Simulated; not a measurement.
**Two states of EuAgBi**

```
CELL_PARAMETERS angstrom
2.33583 4.04577 0.00000
-2.33583 4.04577 0.00000
0.00000 0.00000 8.56417
ATOMIC_POSITIONS crystal
Ag 0.33330 0.33340 0.75000
Ag 0.66660 0.66670 0.25000
Bi 0.33330 0.33340 0.25000
Bi 0.66660 0.66670 0.75000
Eu 0.00000 0.00000 0.00000
Eu 0.00000 0.00000 0.50000
```

Method: PBE; PAW, plane waves to 420 eV, 5×5×2 Γ-centred mesh, gaussian occupations (width 0.1187 eV), atoms fixed.

State A: Eu5 up, Eu6 up (collinear spin). State B: Eu5 up, Eu6 down (collinear spin).

Compare the two self-consistent states.

State A is lower by 4.6 meV an atom at zero smearing. So small a gap isn't resolved on this mesh where a state is a metal.

```csv
state,free energy (meV/atom),largest moment in a small sphere (μB),net moment (μB/cell),gap on mesh (eV),pressure (GPa),largest force (eV/Å)
A,0.0,6.87,14.06,metal,6.0,0.00
B,4.2,6.87,0.00,metal,6.2,0.00
```

Origin: a known structure type with other elements, at an estimated volume, so it need not be a known compound. Caveats: the k mesh is coarse if the cell is a metal; f shells without a U or exact exchange are poorly placed.

Run times: of two timed runs behind this (inputs of 6 atoms), the shorter needed 94 s of wall time and the longer 2.1 min, on one thread (processor not recorded). The program was a development build.
